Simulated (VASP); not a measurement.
HgS, 2 atoms in the cell. The structure is hexagonal, space group P-6m2 (No. 187). The conventional cell has a = 3.646 Å, b = 3.646 Å, c = 5.865 Å, α = 90.00°, β = 90.00°, γ = 120.00°. Hg (site symmetry -6m2) has 6 S at 3.61 Å and 6 Hg at 3.65 Å as nearest neighbours. S (site symmetry -6m2) has 6 Hg at 3.61 Å and 6 S at 3.65 Å as nearest neighbours. The cell was built by a generator and needn't be a form met in nature.

```yaml
Program: VASP 6.6.1
Task: electric field gradients
Functional: LDA
Potentials_or_basis: VASP PAW LDA potentials, release 64 (Hg, S)
Cutoff: 520 eV
k_mesh: 8 × 8 × 5
Occupations: gaussian, width 0.02 eV
Spin: no spin polarisation
Further_INCAR_settings: ALGO = Normal; EDIFF = 1e-08
```

Potentials or basis: VASP PAW LDA potentials, release 64 (Hg, S).

Run with:

```sh
$ cat potpaw_LDA.64/Hg/POTCAR potpaw_LDA.64/S/POTCAR > POTCAR
$ mpirun -np 1 vasp_std > vasp.out
```

Hardware: 1 thread of Intel(R) Xeon(R) Platinum 8559C (Emerald Rapids), with other jobs on the host.

**Question.** How long does it take, and how much memory?

**Answer.** It took 35 s on 1 thread of Intel(R) Xeon(R) Platinum 8559C (Emerald Rapids), with other jobs on the host, peak memory 0.17 GiB. Counts: scf iterations 16, k points 30.
